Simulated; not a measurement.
**Mg started on a Y site next to a N vacancy in rocksalt YN, 15 atoms, charge +2**

A calculation with the program (PAW, plane waves); the settings stand in the input.

Input:

```yaml
crystal:
  lattice:
    - [9.712896, 0.000000, 0.000000]
    - [0.000000, 4.856448, 0.000000]
    - [0.000000, 0.000000, 4.856448]
  atoms:
    - { symbol: N, position: [0.246343, 0.002272, 0.015042] }
    - { symbol: N, position: [0.748391, 0.965016, 0.992108] }
    - { symbol: N, position: [0.982652, 0.521283, 0.976204] }
    - { symbol: N, position: [0.003053, 0.997503, 0.520576] }
    - { symbol: N, position: [0.489507, 0.982862, 0.496281] }
    - { symbol: N, position: [0.267843, 0.478847, 0.509459] }
    - { symbol: N, position: [0.754987, 0.507804, 0.475035] }
    - { symbol: Y, position: [0.007047, 0.025991, 0.008837] }
    - { symbol: Y, position: [0.511277, 0.989084, 0.021461] }
    - { symbol: Y, position: [0.259607, 0.471033, 0.009044] }
    - { symbol: Y, position: [0.737911, 0.456169, 0.977750] }
    - { symbol: Y, position: [0.244290, 0.966966, 0.497085] }
    - { symbol: Y, position: [0.738316, 0.004416, 0.475590] }
    - { symbol: Y, position: [0.994935, 0.488032, 0.487737] }
    - { symbol: Mg, position: [0.495143, 0.485703, 0.529459] }
kpoints:
  mp_grid: { grid: [2, 2, 2], shift: [0.5, 0.5, 0.5] }
hamiltonian:
  xc: pbesol
  dispersion: d4
total_charge: 2
scf:
  occupations: { method: fermi_dirac, width: 0.001 }
  max_iter: 90
  mixing: { algorithm: linear }
output:
  forces: true
  eigenvalues: true
  stress: true
```

Started with:

```sh
dft run in.yaml --threads 8 --pin off --max-ram 13300MiB --runs-dir r --events-out ev --progress --plain
```

The output:

```
Error: YAML parse error: error: line 31 column 24: unknown variant `linear`, expected one of auto, anderson, broyden, msr1
  --> <input>:31:24
   |
29 |   occupations: { method: fermi_dirac, width: 0.001 }
30 |   max_iter: 90
31 |   mixing: { algorithm: linear }
   |                        ^ unknown variant `linear`, expected one of auto, anderson, broyden, msr1
32 | output:
33 |   forces: true
   |
```

The input was rejected before any iteration.
